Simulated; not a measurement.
**Ba2HfTiO6: the band gap up the ladder of functionals**

An exercise on one series of results from a longer session: the logs are not shown, and one member is left open.

Program: an electronic-structure code. PAW datasets, plane waves. These are computed values for a spin-unpolarised cell that may be hypothetical; none is a measurement.

**The structure to begin with**

The cell was relaxed beforehand with r2SCAN.

The symmetry is Pmm2 (No. 25, orthorhombic); conventional cell a = 4.099 Å, b = 8.112 Å, c = 4.158 Å, 13.83 Å³ an atom. Near Ba stand 12 O at 2.82–2.98 Å; near Hf stand 6 O at 2.05–2.11 Å; near O stand 2 Hf at 2.05 Å and 4 Ba at 2.92–2.98 Å; near O stand 1 Ti at 1.96 Å and 1 Hf at 2.11 Å and 2 Ba at 2.86 Å; near O stand 2 Hf at 2.07–2.09 Å and 4 Ba at 2.93 Å.

The structure in full:

```
CELL_PARAMETERS angstrom
4.09932 0.00000 0.00000
0.00000 8.11164 0.00000
0.00000 0.00000 4.15767
ATOMIC_POSITIONS crystal
Ba 0.50000 0.25813 0.41838
Hf 0.00000 0.00000 0.92653
O 0.50000 0.00000 0.92855
O 0.00000 0.26004 0.93837
O 0.00000 0.00000 0.42938
Ba 0.50000 0.74187 0.41838
Ti 0.00000 0.50000 0.89324
O 0.50000 0.50000 0.93236
O 0.00000 0.73996 0.93837
O 0.00000 0.50000 0.45645
```

Set-up of the first run:

The input, input.yaml:

```yaml
crystal:
  lattice:
    - [4.0993166214, 0.0, 0.0]
    - [0.0, 8.1116428297, 0.0]
    - [0.0, 0.0, 4.1576748655]
  atoms:
    - { symbol: Ba, position: [0.5, 0.2581258257, 0.4183780637] }
    - { symbol: Hf, position: [0.0, 0.0, 0.9265263555] }
    - { symbol: O, position: [0.5, 0.0, 0.9285469802] }
    - { symbol: O, position: [0.0, 0.2600400675, 0.9383713225] }
    - { symbol: O, position: [0.0, 0.0, 0.4293793626] }
    - { symbol: Ba, position: [0.5, 0.7418741743, 0.4183780637] }
    - { symbol: Ti, position: [0.0, 0.5, 0.8932421373] }
    - { symbol: O, position: [0.5, 0.5, 0.9323602231] }
    - { symbol: O, position: [0.0, 0.7399599325, 0.9383713225] }
    - { symbol: O, position: [0.0, 0.5, 0.4564521891] }
kpoints:
  mp_grid: { grid: [6, 4, 6] }
  band_path:
    path:
      - [[0.0, 0.0, 0.0], [0.5, -7.361636046117e-35, -2.782989695392e-18], [0.5, 0.5, -2.782989695392e-18], [2.798012746329e-51, 0.5, -5.729095386002e-35], [0.0, 0.0, 0.0], [-3.654372691872e-35, 2.831182003708e-51, 0.5], [0.5, -7.361636046117e-35, 0.5], [0.5, 0.5, 0.5], [-3.654372691872e-35, 0.5, 0.5], [-3.654372691872e-35, 2.831182003708e-51, 0.5]]
      - [[0.5, -7.361636046117e-35, -2.782989695392e-18], [0.5, -7.361636046117e-35, 0.5]]
      - [[2.798012746329e-51, 0.5, -5.729095386002e-35], [-3.654372691872e-35, 0.5, 0.5]]
      - [[0.5, 0.5, -2.782989695392e-18], [0.5, 0.5, 0.5]]
    npoints: 10
hamiltonian:
  xc: pbe
scf:
  occupations: { method: fermi_dirac, width: 0.02 }
  n_extra_bands: 6
output:
  forces: true
  stress: true
  eigenvalues: true
```

The run is started by

```console
> dft run input.yaml --threads 4 --pin off --max-ram 6451MiB --backend cpu --events-out ev --progress --plain --runs-dir out
```

Steps of the session up to this table: PBE band path; r2SCAN; Single point with HSE06; PBE+SOC; PBE0.

One of the session's tables, all rows but one given; the rest of the session is left out.

| level | gap (eV) |
| --- | --- |
| PBE | 2.48 |
| r2SCAN | 2.84 |
| HSE06 | ? |
| PBE+SOC | 2.48 |
| PBE0 | 4.71 |

**Question.** Estimate the row for HSE06.

As computed: gap (eV): 3.95. In the column «gap (eV)» it lies between r2SCAN (2.84) and PBE0 (4.71).

Meshes: PBE 6×4×6, r2SCAN 6×4×6, HSE06 4×2×4, PBE+SOC 6×4×6, PBE0 4×2×4

PBE reaches 63 % of the HSE06 value, and r2SCAN 72 %. PBE0 lies 0.76 eV above HSE06, which differs from it by screening the long-range exchange.

Caveats from the session: Warnings in the runs' records: stress scf threshold loose, stress exchange threshold loose.

Timing: 5 timed runs behind this (inputs of 10 atoms) took 24 s to 2.5 min of wall time each (median 1.8 min), on 4 threads of AMD EPYC 7R43 (Zen 3). For example: PBE band structure, 24 s; r2SCAN single point, 25 s; PBE0 single point, 2.1 min; HSE06 single point, 2.5 min. Each time covers all that its run computed. The hosts were shared, and the program was a development build.
